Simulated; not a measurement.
Polymorphs of TiZn3N3

The calculation used DFT PBE, scalar-relativistic, plane waves, PAW. All cells share a 420 eV cutoff and Γ-centred k meshes spaced at most about 0.3 Å⁻¹ (about 0.25 or finer for metals, 2π included). Spin is collinear in cells that carry moments; the others ran without spin or lost their moments.

Energies over the elements count from the elements' standard structures at the same level (N₂ as a molecule), with no fitted energy shifts.

Temperature and zero-point effects are left out. Larger cells and other orderings weren't all tried, so the list isn't exhaustive. The magnetic state reached may not be the lowest.

Invented guesses were relaxed alike, and ends that match in structure, energy and magnetic state were merged. ΔE counts from the first row. Coordination counts N atoms around Ti and Zn (those within 1.25 times the shortest such distance or 1.15 times the sum of covalent radii; a slash parts the counts of unlike sites). The ends were matched against large subsets of the Crystallography Open Database and the Materials Project, so a missing match doesn't prove that a structure is unreported.

| # | reached from | type and space group | atoms | Å³/atom | coordination | ΔE (meV/atom) | gap on mesh (eV) | moments | in databases |
| --- | --- | --- | --- | --- | --- | --- | --- | --- | --- |
| 1 | a cell proposed by chemical analogy | P6_3/mmc (No. 194) | 14 | 11.3 | Ti 6, Zn 3/4 | 0 | 0.00 | parallel, 0.7 μB | no match |
| 2 | a cell proposed by chemical analogy, changed on relaxing | P6_3/mmc (No. 194) | 14 | 13.1 | Ti 3, Zn 4 | 17 | 0.00 | none | no match |
| 3 | random cell | Pm-3m (No. 221) | 7 | 11.2 | Ti 6, Zn 4 | 76 | 0.00 | none | no match |

The lowest: Space group P6_3/mmc (No. 194), hexagonal, a = 3.280 Å, c = 16.995 Å. Zn on a site of symmetry -6m2 is surrounded by 3 N at 1.89 Å; Zn on a site of symmetry 3m has 4 N at 2.08–2.13 Å, 3 Zn at 2.82 Å and 3 Ti at 2.88 Å; Ti has 6 N at 2.24 Å and 6 Zn at 2.88 Å; N on a site of symmetry -6m2 is surrounded by 3 Zn at 1.89 Å and 2 Zn at 2.08 Å; N on a site of symmetry 3m is surrounded by 3 Zn at 2.13 Å and 3 Ti at 2.24 Å. Its energy over the elements is −0.22 eV/atom. It lies below the elements, which doesn't yet make it stable against other compounds or structures. An observed structure of this formula, if there is one, may be missing.

```
Zn Ti N
1.0
     3.28033    0.00000    0.00000
    -1.64017    2.84085    0.00000
     0.00000    0.00000   16.99470
Zn Ti N
6 2 6
Direct
  0.66667 0.33333 0.25000
  0.33333 0.66667 0.37267
  0.33333 0.66667 0.12733
  0.33333 0.66667 0.75000
  0.66667 0.33333 0.87267
  0.66667 0.33333 0.62733
  0.00000 0.00000 0.50000
  0.00000 0.00000 0.00000
  0.33333 0.66667 0.25000
  0.66667 0.33333 0.07052
  0.66667 0.33333 0.42948
  0.66667 0.33333 0.75000
  0.33333 0.66667 0.57052
  0.33333 0.66667 0.92948
```

The second: Space group P6_3/mmc (No. 194), hexagonal, a = 6.995 Å, c = 4.314 Å. Around Ti lie 3 N at 1.89 Å and 6 Zn at 2.99 Å; Zn has 4 N at 2.07–2.16 Å, 4 Zn at 2.92 Å and 2 Ti at 2.99 Å; N has 1 Ti at 1.89 Å and 4 Zn at 2.07–2.16 Å. Counting N atoms around Ti and Zn, the first has Ti 6, Zn 3/4 and the second has Ti 3, Zn 4. Cells relaxed within their symmetry can be saddle points. Some types were kept out of the candidates beforehand, so the set may lack a known form.
